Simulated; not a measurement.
Below is a relaxed structure of Cd5O2. The cell was found from a proposed guess, not taken from experiment.

These are results of an electronic-structure code, DFT PBE, scalar-relativistic, plane waves, PAW, not measurements. Cutoff 420 eV, Γ-centred mesh, Gaussian smearing, no spin polarisation.

```yaml
crystal:
  lattice:
    - [3.35748, 0.00000, 0.00000]
    - [-1.67874, 2.90766, 0.00000]
    - [0.00000, 0.00000, 12.75651]
  atoms:
    - { symbol: Cd, position: [0.00000, 0.00000, 0.00000] }
    - { symbol: Cd, position: [0.33333, 0.66667, 0.21985] }
    - { symbol: Cd, position: [0.66667, 0.33333, 0.78015] }
    - { symbol: Cd, position: [0.66667, 0.33333, 0.40707] }
    - { symbol: Cd, position: [0.33333, 0.66667, 0.59293] }
    - { symbol: O, position: [0.33333, 0.66667, 0.89096] }
    - { symbol: O, position: [0.66667, 0.33333, 0.10904] }
```

Energies over the elements count from the elements' standard structures at the same level (O₂ as a molecule), with no fitted energy shifts.

Problem. What space group does it have?

Solution. P-3m1 (No. 164). Conventional cell: a = 3.357 Å, c = 12.757 Å. Cd on a site of symmetry -3m is surrounded by 6 O at 2.39 Å and 12 Cd at 3.36–3.41 Å; Cd on a site of symmetry 3m has 3 O at 2.40 Å, 3 Cd at 3.08 Å and 9 Cd at 3.36–3.41 Å; Cd on a second site of symmetry 3m has 6 Cd at 3.06–3.08 Å, 6 Cd at 3.36 Å and 1 O at 3.80 Å; O has 6 Cd at 2.39–2.40 Å, 9 O at 3.36–3.39 Å and 1 Cd at 3.80 Å.

Problem. How far does it lie from the elements in energy?

Solution. −0.52 eV/atom. It lies below the elements, which doesn't yet make it stable against other compounds or structures.

Problem. Is it a metal?

Solution. Yes, bands cross the Fermi level on the 12×12×4 mesh.

The last run used a 12×12×4 mesh (in the run's order of axes) for its 7-atom cell and Gaussian smearing of 0.10 eV. A later test with randomly moved atoms came back to the same energy, though modes that don't fit the test's cell weren't probed.

Wall time of the runs with 7 atoms in the input, where recorded: PBE single point (2 runs), 10 to 11 s each; PBE cell relaxation (2 runs), 34 to 72 s each. They ran on one thread of Intel Xeon 6975P-C (Granite Rapids). Launch command: `dft run input.yaml --threads 1 --pin off --max-ram 2560MiB --backend cpu --events-out ev --progress --plain --runs-dir out`. Each time covers all that its run computed. The hosts were shared with other jobs. The program was a development build.
